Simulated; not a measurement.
BaF2 (fluorite), relaxed with r2SCAN, was run in a PAW code under altered settings. All numbers are computed, without spin polarisation but where a row says otherwise.

```yaml
crystal:
  lattice:
    - [0.00000, 3.09716, 3.09716]
    - [3.09716, 0.00000, 3.09716]
    - [3.09716, 3.09716, 0.00000]
  atoms:
    - { symbol: Ba, position: [0.00000, 0.00000, 0.00000] }
    - { symbol: F, position: [0.25000, 0.25000, 0.25000] }
    - { symbol: F, position: [0.75000, 0.75000, 0.75000] }
```

The base run's other keys:
```yaml
kpoints:
  mp_grid: { grid: [4, 4, 4] }
hamiltonian:
  xc: hse06
scf:
  occupations: { method: fixed }
  n_extra_bands: 4
```

It takes 15 iterations with 1211 plane waves at 420 eV and 8 k points, and leaves a mean stress of +0.37 GPa. The gap over this mesh is 8.767 eV. It ran on 4 threads of Arm Neoverse V2, on a shared host.

Outcomes, with energy and stress as changes against the base:
```tsv
setting	outcome	ΔF (meV/atom)	Δ mean stress (GPa)	gap on the mesh (eV)	iterations	wall time
PBE hybrid, exx coeff -0.2, omega 0.3 1/Å	refused	–	–	–	–	0.01 s
PBE hybrid, exx coeff 0.5, omega 0.2078 1/Å	converged	–	-1.0	10.772	16	6.4 s
scf.exx.q_mesh: [5, 5, 5]	refused	–	–	–	–	0.69 s
PBE hybrid, exx coeff 0.5, omega 0.1 1/Å	converged	–	-1.1	11.529	17	6.7 s
scf.occupations: methfessel_paxton 0.5	converged	0.0	0.0	8.767	14	6 s
scf.eigensolver.kind: dense	converged	0.0	0.0	8.767	13	38 s
```
A dash marks a value that wasn't obtained or can't be compared. Stress is positive in compression. The base took 5.6 s.

- PBE hybrid, exx coeff -0.2, omega 0.3 1/Å. The program doesn't start. Error: invalid value for `hamiltonian.xc.exx.coeff`: must be finite and in (0, 1]; got -0.2
- PBE hybrid, exx coeff 0.5, omega 0.2078 1/Å. That is 50 % exact exchange, screened with ω = 0.2078 1/Å, against HSE06's 25 % screened at 0.208 1/Å. The mean stress moves by -1.0 GPa and the gap on the mesh by +2.005 eV (to 10.772). Totals of different functionals aren't comparable.
- scf.exx.q_mesh: [5, 5, 5]. The program doesn't start. Error: invalid value for `scf.exx.q_mesh`: must divide elementwise kpoints.mp_grid.grid
- PBE hybrid, exx coeff 0.5, omega 0.1 1/Å. That is 50 % exact exchange, screened with ω = 0.1 1/Å, against HSE06's 25 % screened at 0.208 1/Å. The mean stress moves by -1.1 GPa and the gap on the mesh by +2.762 eV (to 11.529). Totals of different functionals aren't comparable. The program warns that on this mesh the truncation of the exchange isn't bounded, so part of the change can be an error of the mesh.

Within 1 meV an atom, 0.1 GPa and 0.005 eV of the base stay: scf.occupations: methfessel_paxton 0.5; scf.eigensolver.kind: dense.

Spin-orbit coupling is left out.

The program warns that its thresholds are loose for a hybrid's stress.

The meshes of the hybrids are coarse, so their gaps aren't converged to the digits shown.
